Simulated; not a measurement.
Level of theory: DFT PBE, scalar-relativistic, plane waves, PAW. All cells share a 420 eV cutoff and Γ-centred k meshes spaced at most about 0.3 Å⁻¹ (about 0.25 or finer for metals, 2π included). No spin polarisation.

Each guess is relaxed in cell and atoms at zero pressure, on a coarse mesh first where it starts far from rest and then on a converged one. The steps can't lower the symmetry of the start, but it can rise. Energies are static (0 K, no zero-point motion).

Two unrelaxed guesses for InGaN2:

A.

```yaml
crystal:
  lattice:
    - [3.57519, 0.00000, 0.00000]
    - [0.00000, 3.57519, 0.00000]
    - [0.00000, 0.00000, 5.05609]
  atoms:
    - { symbol: In, position: [0.00000, 0.00000, 0.00000] }
    - { symbol: Ga, position: [0.50000, 0.50000, 0.50000] }
    - { symbol: N, position: [0.50000, 0.00000, 0.25000] }
    - { symbol: N, position: [0.00000, 0.50000, 0.75000] }
```

B.

```yaml
crystal:
  lattice:
    - [3.43046, 0.00000, 0.00000]
    - [-1.71523, 2.97086, 0.00000]
    - [0.00000, 0.00000, 5.80623]
  atoms:
    - { symbol: In, position: [0.00000, 0.00000, 0.50000] }
    - { symbol: Ga, position: [0.00000, 0.00000, 0.00000] }
    - { symbol: N, position: [0.33333, 0.66667, 0.23212] }
    - { symbol: N, position: [0.66667, 0.33333, 0.76788] }
```

Task: Which guess leads to the lower structure, and by how much?

Result: A ends lower, by 0.49 eV/atom. A: P-4m2 at 16.2 Å³/atom → P-4m2 at 13.8 Å³/atom; B: P-3m1 at 14.8 Å³/atom → P-3m1 at 11.7 Å³/atom. Counting N atoms around Ga and In (those within 1.25 times the shortest such distance or 1.15 times the sum of covalent radii), the end of A has In 4, Ga 4 and the end of B has In 6, Ga 6. End of A. Conventional cell: a = 3.377 Å, c = 4.839 Å. Around In lie 4 N at 2.16 Å; Ga has 4 N at 2.00 Å; N has 2 Ga at 2.00 Å and 2 In at 2.16 Å. End of B. Conventional cell: a = 3.152 Å, c = 5.430 Å. In is surrounded by 6 N at 2.35 Å and 2 Ga at 2.71 Å; Ga has 6 N at 2.19 Å and 2 In at 2.71 Å; around N lie 3 Ga at 2.19 Å and 3 In at 2.35 Å.

Cells without such a test can be saddle points. Shaken at random and relaxed again, the end of A came back. Neither end is the lowest form computed: that has the chalcopyrite type, space group I-42d (No. 122) and lies 25 meV/atom below the better end. Some types were kept out of the candidates beforehand, so the set may lack a known form.
